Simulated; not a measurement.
# Relaxing Ba2Bi3

Level of theory: DFT PBE, scalar-relativistic, plane waves, PAW. Cutoff 420 eV, Γ-centred k mesh, Gaussian smearing, no spin polarisation in the final step.

A relaxed cell is given with its space group left out.

```xyz
5
Lattice="5.1167 0.0000 0.0000 -2.5583 4.4312 0.0000 0.0000 0.0000 10.2043" Properties=species:S:1:pos:R:3 pbc="T T T"
Ba    0.0000    2.9541    1.8904
Ba    2.5583    1.4771    8.3139
Bi    0.0000    0.0000    0.0000
Bi    0.0000    2.9541    5.6579
Bi    2.5583    1.4771    4.5464
```

Energies over the elements count from the elements' standard structures at the same level, with no empirical corrections.

(1) What space group does it have?

(2) How far does it lie from the elements in energy?

(3) Is it a metal?

Answers

(1) P-3m1 (No. 164). Conventional cell: a = 5.117 Å, c = 10.204 Å. Ba has 3 Bi at 3.51 Å and 4 Bi at 3.77–3.97 Å; Bi on Wyckoff site a (1 atom of the primitive cell) is coordinated by 6 Ba at 3.51 Å; Bi on Wyckoff site d (2 atoms of the primitive cell) is coordinated by 3 Bi at 3.16 Å and 4 Ba at 3.77–3.97 Å.

(2) -0.65 eV/atom.

(3) Yes, bands cross the Fermi level on the 12×12×4 mesh.

The final run used a 12×12×4 mesh on its 5-atom cell and 0.10 eV smearing. The k mesh leaves about 4 meV/atom of noise in metals. Spin–orbit coupling is left out. The cell came from a trial start, so Ba2Bi3 may not exist in this structure.

Cost: 3 runs of about 4.7 core-minutes in all, on Arm Neoverse V1 (shared hosts).